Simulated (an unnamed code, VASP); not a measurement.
**BeSe in VASP and in the unnamed code**

```
CELL_PARAMETERS angstrom
3.65157 0.00000 0.00000
-1.82579 3.16236 0.00000
0.00000 0.00000 28.00000
ATOMIC_POSITIONS crystal
Be 0.33333 0.66667 0.50001
Se 0.66667 0.33333 0.49999
```

The cell was built by a generator and needn't be a form met in nature.

Alike in both runs: functional PBE; dispersion D3(BJ); k mesh 9 × 9 × 1; occupations gaussian, width 0.02 eV; no spin polarisation.

The unnamed code relaxed the structure, and its values are those at the end. VASP's run is a single point on that final structure, the one shown.

|  | VASP | unnamed code |
| --- | --- | --- |
| version | VASP 6.6.1 | unnamed code |
| potentials or method | VASP PAW PBE potentials, release 64 (Be, Se) | scalar-relativistic, plane waves, PAW |
| plane-wave cutoff (eV) | 520 | 420 |
| valence electrons in the cell | 8 | 18 |

|  | VASP | unnamed code | unnamed code less VASP |
| --- | --- | --- | --- |
| gap on the k mesh at the Fermi level (eV) | 4.00 | 4.00 | -0.002 |
| least direct gap on the mesh (eV) | 4.00 | 4.00 | -0.003 |

The two sets of potentials don't hold the same shells in valence.

PBE gaps usually lie below the measured ones, often by a third to a half.

Cost of the runs:

|  | VASP | unnamed code |
| --- | --- | --- |
| wall time | not given | 29 s |
| run on | 1 core | 1 thread |
| processor | Intel Xeon Platinum 8488C (Sapphire Rapids) | AMD EPYC 7R13 (Zen 3) |
| launch command | `mpirun -np 1 vasp_std > vasp.out` | `dft run input.yaml --threads 1 --pin off --max-ram 3072MiB --backend cpu --events-out ev --progress --plain --runs-dir out` |

Each time is that of a single run on a host shared with other jobs, which can slow it. The unnamed code's time covers its whole relaxation, of 6 steps. The unnamed code was a development build. These times show the scale of the cost.
